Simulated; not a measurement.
Theory: DFT PBE, scalar-relativistic, plane waves, PAW, and for the lanthanide a 4f-in-core norm-conserving potential. All cells share a 660 eV cutoff and Γ-centred k meshes spaced at most about 0.3 Å⁻¹ (about 0.25 or finer for metals, 2π included). No spin polarisation in the final relaxations.

These are static total energies at zero pressure. All come from trial cells, and lower structures may exist.

Task: Order these relaxed structures of PrCuAs2 by energy, lowest first, with the energy over the lowest of them.
A.

```
Pr Cu As
1.0
    -2.14257    2.14257    4.69562
     2.14257   -2.14257    4.69562
     2.14257    2.14257   -4.69562
Pr Cu As
1 1 2
Direct
  0.31376 0.31376 0.00000
  0.93314 0.93314 0.00000
  0.06600 0.56600 0.50000
  0.56600 0.06600 0.50000
```

B.

```
Pr Cu As
1.0
     4.73654    0.00000    0.00000
    -2.36827    4.10197    0.00000
     0.00000    0.00000    5.82808
Pr Cu As
1 1 2
Direct
  0.00000 0.00000 0.50000
  0.66667 0.33333 0.50000
  0.00000 0.00000 0.00000
  0.33333 0.66667 0.00000
```

C.

```
Pr Cu As
1.0
     3.64537    0.00000    0.00000
     0.00000    3.64537    0.00000
     0.00000    0.00000    6.14286
Pr Cu As
1 1 2
Cartesian
  1.8227 1.8227 0.0000
  1.8227 1.8227 3.0714
  0.0000 0.0000 4.3142
  0.0000 0.0000 1.8286
```

Result: A (0 meV/atom), C (182 meV/atom), B (676 meV/atom). Forms: A I4mm; C P4/mmm; B P-6m2. Counting As atoms around Cu and Pr (those within 1.25 times the shortest such distance or 1.15 times the sum of covalent radii, 1.27 where that leaves under three; a plus sign parts nearer from farther groups; the shortest distance is added where it exceeds 1.18 times the sum of covalent radii): A has Pr 8, Cu 4; C has Pr 8, Cu 8; B has Pr 2+6, Cu 12 from 4.0 Å. C holds As–As pairs (shortest 2.49 Å) (bonds between like non-metal atoms; other contacts aren't counted).

Cells relaxed within their symmetry can be saddle points. Some structure types and database cells were kept out of the candidates from the start, so a known form may be missing.

The lanthanide is trivalent by construction, without f bands, f moments or other valences.

Cost: 3 of the runs behind this (PBE cell relaxation; inputs of 4 atoms) needed 4.1 to 7.6 min of wall time each, on one thread of Arm Neoverse V1. Launch command: `dft run input.yaml --threads 1 --pin off --max-ram 2560MiB --backend cpu --events-out ev --progress --plain --runs-dir out`. The hosts were shared, so the times are rough. The program was a development build.
